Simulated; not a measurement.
**Competing defect configurations in cubic perovskite CsCaF3, charge 0**

Calculated with an electronic-structure code (density functional theory, PAW, plane waves); no spin–orbit coupling unless a column names it. Supercell Cs8Ca9F24, charge 0, a = 8.989 Å, b = 8.989 Å, c = 8.989 Å, α = 90.00°, β = 90.00°, γ = 90.00°, the single k point (¼, ¼, ¼). All starts hold the same atoms, so total energies compare directly. Each was relaxed with PBEsol in a fixed cell; other functionals are single points on PBEsol atoms.

Starts (places in fractions of the cell):
- start 1: Ca started on a F site and F started in the widest void, 2.25 Å apart at the start at (0.250, 0.250, 0.500; 0.000, 0.250, 0.500)
- start 2: Ca started midway between two neighbours at (0.375, 0.375, 0.500)
- start 3: an added Ca started as a split pair with a Ca atom at (0.250, 0.250, 0.250)

Question: Which start is likely to end lowest, and by about how much?

Answer: PBEsol: start 1, by 0.50 eV over the next; HSE06: start 1, by 0.63 eV over the next.

```tsv
start	PBEsol energy above the lowest (eV)	HSE06 energy above the lowest (eV)	moment (μB, PBEsol)	nearest atoms at the end (Å)
start 1	0.00	0.00	0 (no spin)	F 2.14, F 2.17, F 2.25, F 2.27
start 2	0.50	0.63	0 (no spin)	F 2.15, F 2.31, F 2.34, F 2.45
start 3	0.66	0.94	0 (no spin)	F 2.09, F 2.09, F 2.12, Ca 2.90
```

The functionals agree on the lowest. By HSE06 the Boltzmann weight of the second against the lowest is about 0.0006 at 1000 K, before site counts and vibrations. In start 1 an atom moved over 1.2 Å, so the end is another structure than the start's name says.

Nearest atoms count from the first placed atom, else from the first vacant site. Each end is a point of small forces, not tested as a minimum, and a lower structure may exist that no start reached. The ideal cubic host may itself distort, and open points of one kind can be equal by symmetry.

Wall times with 41 atoms in the input: PBEsol relaxation (3 runs), 63 s to 2.1 min each; HSE06 single point (3 runs), 2.8 to 3.5 min each. They ran on 7 threads of Arm Neoverse V2. Launch command: `dft run in.yaml --threads 7 --pin off --max-ram 13300MiB --runs-dir r --events-out ev --progress --plain`. The times give a sense of scale, and aren't a controlled comparison. The machines were shared with other jobs. The program was a development build.
